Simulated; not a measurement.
**YTe in the rocksalt structure**

Level of theory: DFT, PBE, scalar-relativistic, no spin polarisation; plane waves to 420 eV with PAW datasets, Γ-centred 10×10×10 mesh, 0.05 eV Gaussian smearing. The datasets are the program's generated set soft_2.

```yaml
crystal:
  lattice:
    - [0.00000, 3.08385, 3.08385]
    - [3.08385, 0.00000, 3.08385]
    - [3.08385, 3.08385, 0.00000]
  atoms:
    - { symbol: Y, position: [0.50000, 0.50000, 0.50000] }
    - { symbol: Te, position: [0.00000, 0.00000, 0.00000] }
```

The start was a prototype's sites filled with these elements; the Crystallography Open Database holds the compound in this structure.

The cell has space group Fm-3m (read at 0.01 Å). In it the stress is 0.00, 0.00, 0.00, 0.00, 0.00, 0.00 GPa and the largest force component 0.000 eV/Å. Each change below starts from this cell, without further relaxation. Stress is in GPa, positive in compression, in the order xx, yy, zz, yz, xz, xy; energies are counted from the cell above and are free energies with the smearing's entropy, which match forces and stress in a metal.

Problem. What happens when atom 2 (Te) is moved by 0.12 Å along z?

Solution. The energy changes by 38.5 meV per cell, and the force on it along the shift is -0.654 eV/Å (−F/u = 5.45 eV/Å²). Stress: -0.09, -0.09, 1.28, 0.00, 0.00, 0.00.
| atom | Fx (eV/Å) | Fy | Fz |
| --- | --- | --- | --- |
| Y1 | 0.000 | 0.000 | 0.654 |
| Te2 | 0.000 | 0.000 | -0.654 |
In a harmonic crystal the energy would rise by −½F·u = ½ × 5.45 × 0.12² eV = 39.2 meV, which matches.

Problem. What happens when atom 2 (Te) is moved by 0.20 Å along x?

Solution. The energy changes by 110.9 meV per cell, and the force on it along the shift is -1.163 eV/Å (−F/u = 5.82 eV/Å²). Stress: 3.55, -0.22, -0.22, 0.00, 0.00, 0.00.
```tsv
atom	Fx (eV/Å)	Fy	Fz
Y1	1.163	0.000	0.000
Te2	-1.163	0.000	0.000
```
In a harmonic crystal the energy would rise by −½F·u = ½ × 5.82 × 0.20² eV = 116.3 meV, close to the run's value; the rest is anharmonic or numerical.

Problem. A single strain component, atoms carried along, gave the stress 0.11, 1.75, 0.11, 0.00, 0.00, 0.00. Which component, and about how large?

Solution. An engineering strain of -1 % in yy; the energy changes by 3.1 meV per cell.

Problem. What stress follows from an engineering strain of -2 % in zz, atoms carried along?

Solution. 0.23, 0.23, 3.71, 0.00, 0.00, 0.00 GPa; the energy changes by 13.0 meV per cell.
The change of the stress over the strain gives a clamped-atom stiffness of about 185 GPa for this component, a secant value that lies under the elastic constant in tension and over it in compression, by several per cent for each per cent of strain.
In a harmonic crystal the energy would rise by V(½Cε² − σ₀ε), with σ₀ the stress of the unstrained cell, = 13.6 meV, close to the run's value; the rest has the sign of the anharmonic part, which a secant stiffness overstates.

Problem. All atoms and the cell are disturbed at random:
```
CELL_PARAMETERS angstrom
-0.00598 3.01914 3.04744
3.05843 -0.03692 3.07838
3.05843 3.05009 -0.03693
ATOMIC_POSITIONS crystal
Y 0.50510 0.51360 0.50089
Te 0.99490 0.98640 0.99911
```
Give the energy change, the stress and the forces.

Solution. 66.9 meV per cell; stress 2.05, 1.76, 1.49, 0.10, -0.19, -0.05 GPa.
```
atom  Fx (eV/Å)      Fy      Fz
  Y1     -0.510  -0.200  -0.610
 Te2      0.510   0.200   0.610
```

Problem. All atoms and the cell are disturbed at random:
```
CELL_PARAMETERS angstrom
0.02074 3.09948 3.08851
3.11642 0.00130 3.10794
3.10606 3.10855 0.01167
ATOMIC_POSITIONS crystal
Y 0.48937 0.50323 0.50873
Te 0.01063 0.99677 0.99127
```
Give the energy change, the stress and the forces.

Solution. 21.7 meV per cell; stress -0.52, -1.11, -0.43, 0.02, -0.05, -0.02 GPa.
| atom | Fx (eV/Å) | Fy | Fz |
| --- | --- | --- | --- |
| Y1 | -0.365 | 0.055 | 0.230 |
| Te2 | 0.365 | -0.055 | -0.230 |

These numbers lack spin–orbit coupling. The cell is a metal with an odd number of electrons, and spin polarisation wasn't tried.

Cost: 7 timed runs behind this (PBE single point; inputs of 2 atoms) needed 1.9 to 16 s of wall time each (median 4.7 s), on 2 threads of Arm Neoverse V2. Launch command: `dft run input.yaml --threads 2 --pin off --max-ram 2662MiB --backend cpu --events-out ev --progress --plain --runs-dir out`. The hosts were shared, so the times are rough. The program was a development build.
